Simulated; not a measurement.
The elements of this relaxed trial crystal are hidden behind letters.

```
lattice vectors (Å)
   3.2545    0.0000    0.0000
  -1.6273    2.8185    0.0000
   0.0000    0.0000    8.0828
fractional positions
X 0.3333 0.6667 0.0131
X 0.6667 0.3333 0.3230
Z 0.0000 0.0000 0.6697
Q 0.0000 0.0000 0.9415
Q 0.3333 0.6667 0.2484
Q 0.6667 0.3333 0.5543
```

Theory: DFT PBE, scalar-relativistic, plane waves, PAW. Cutoff 420 eV, Γ-centred 12×12×4 mesh (6-atom cell), Gaussian smearing of 0.02 eV, no spin polarisation.

| Item | Value |
| --- | --- |
| Space group | P3m1 (No. 156) |
| Conventional cell | a = 3.255 Å, c = 8.083 Å |
| Volume per atom | 12.36 Å³ |
| Density | 4.72 g/cm³ |
| Formation energy | −0.748 eV/atom |
| Gap on the 12×12×4 mesh of the 6-atom cell | 1.10 eV |

Energies are uncorrected and count from the elements' standard states at the same level.

Task: X is a p-block element of period 3, Z is a p-block element of period 5 and Q is a p-block element of period 2. Which elements are they?

Result: X = Al, Z = In, Q = N, so the formula is Al2InN3. Density times volume gives a mean mass of 4.72 × 12.36/1.6605 = 35.1 u per atom, and this set has 35.1 u. Around Al on its first site lie 4 N at 1.90–1.97 Å; In has 4 N at 2.10–2.20 Å; around N on its first site lie 3 Al at 1.97 Å and 1 In at 2.20 Å; 3 more sites not described. Other sets within the hints have nearly the same mass, so mass alone doesn't settle it; this one was computed.

Kohn–Sham gaps at this level usually fall short of measured ones. A structure relaxed within its symmetry needn't be a true minimum. Another cell of the same search, in Cmc2_1, lies 113 meV/atom lower, so this cell isn't the stable form at this level.

Timing: 3 of the runs behind this (PBE cell relaxation; inputs of 6 to 12 atoms) took 14 s to 2.9 min of wall time each, on one thread of Intel Xeon at 2.5 GHz (Skylake/Cascade Lake). Launch command: `dft run input.yaml --threads 1 --pin off --max-ram 2560MiB --backend cpu --events-out ev --progress --plain --runs-dir out`. The hosts were shared with other jobs. The program was a development build.
